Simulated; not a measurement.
Method: DFT PBE, scalar-relativistic, plane waves, PAW. Settings of the last relaxation (12-atom cell): 420 eV, 6×6×8 k points, Gaussian smearing of 0.10 eV, no spin polarisation.

Formation energies are uncorrected and refer to the elements' standard structures at the same level.

Q: Find a candidate trigonal metal with formula Pd₃PtSe₈, with a formation energy near −0.30 eV/atom and about 21 Å³ per atom, in a cell of 12 atoms.

A: Pd₃PtSe₈, space group P-3m1 (No. 164). Around Pd lie 6 Se at 2.53–2.56 Å; around Pt lie 6 Se at 2.53 Å; around Se on a site of symmetry m lie 1 Pt at 2.53 Å and 2 Pd at 2.56 Å; around Se on a site of symmetry 3m lie 3 Pd at 2.53 Å.

```yaml
crystal:
  lattice:
    - [7.60125, 0.00000, 0.00000]
    - [-3.80062, 6.58287, 0.00000]
    - [0.00000, 0.00000, 5.00836]
  atoms:
    - { symbol: Pd, position: [0.50000, 0.00000, 0.00000] }
    - { symbol: Pd, position: [0.50000, 0.50000, 0.00000] }
    - { symbol: Pd, position: [0.00000, 0.50000, 0.00000] }
    - { symbol: Pt, position: [0.00000, 0.00000, 0.00000] }
    - { symbol: Se, position: [0.83506, 0.16494, 0.74037] }
    - { symbol: Se, position: [0.83506, 0.67012, 0.74037] }
    - { symbol: Se, position: [0.32988, 0.16494, 0.74037] }
    - { symbol: Se, position: [0.33333, 0.66667, 0.74867] }
    - { symbol: Se, position: [0.66667, 0.33333, 0.25133] }
    - { symbol: Se, position: [0.67012, 0.83506, 0.25963] }
    - { symbol: Se, position: [0.16494, 0.32988, 0.25963] }
    - { symbol: Se, position: [0.16494, 0.83506, 0.25963] }
```

The volume per atom is 20.9 Å³. The density is 7.6 g/cm³, the energy over the elements is −0.30 eV/atom and the gap on the 6×6×8 mesh of the 12-atom cell is 0 eV (a metal).

The structure comes from a generated guess, relaxed at this level; another structure or a mixture of phases may lie lower. The answer needn't be unique; the calculation gave this one.

Weakly bound directions are ill-defined at this level, which has no dispersion term. These runs have no spin–orbit coupling, which can matter for Pt. The reference form of Se is held partly by dispersion forces, which this level lacks. A structure relaxed within its symmetry needn't be a true minimum.

Wall time of the runs with 12 atoms in the input, where recorded: PBE single point (3 runs), 2 to 7 s each; PBE cell relaxation, 16 s. They ran on 4 threads of AMD EPYC 9R45 (Zen 5). Launch command: `dft run input.yaml --threads 4 --pin off --max-ram 8192MiB --backend cpu --events-out ev --progress --plain --runs-dir out`. This isn't a like-for-like benchmark. The hosts were shared, and the program was a development build.
